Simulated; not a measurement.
A sheet of SnS2 under strain

A free-standing layer, 3 atoms in a cell of 3.665 × 3.665 Å at 120° (1T type), 2.97 Å between its outer nuclei, the layer of the known bulk crystal. The program: PBE+D3(BJ), PAW, 420 eV, 12×12×1 mesh. It is strained by x per cent equally along both axes, atoms relaxed; y is the tensile stress along x per length. The small cell can't ripple, as a free sheet would under compression.

| x (%) | y (N/m) |
| --- | --- |
| -4.0 | -4.40 |
| -2.0 | -2.00 |
| 0.0 | 0.01 |
| 2.0 | 1.65 |
| 4.0 | 2.99 |
| 7.0 | ? |

Q: Fit y = c1 x + c2 x² to the other rows, give the stiffness, and predict the missing row.

A: Least squares on the rows shown. y = 0.9215 x − 0.04404 x². The stiffness C11 + C12 is 100 c1 = 92 N/m. At x = 7.0 the fit asked for gives 4.29 N/m. The run gave 4.52 N/m, so the fit is 0.23 N/m too low, 2.6 % of the span of the series, against an rms of 0.01 N/m on the fitted rows. The row lies outside the fitted range. With a term in x³ added, a fit to the same known rows predicts 4.52 N/m, so most of the miss is curvature that the known rows already hold.

Wall times with 3 atoms in the input, where recorded: PBE+D3(BJ) cell relaxation, 36 s; PBE+D3(BJ) relaxation (5 runs), 24 to 46 s each. They ran on one thread of Arm Neoverse V2. The times give a sense of scale, and aren't a controlled comparison. The hosts were shared, so the times are rough. The program was a development build.
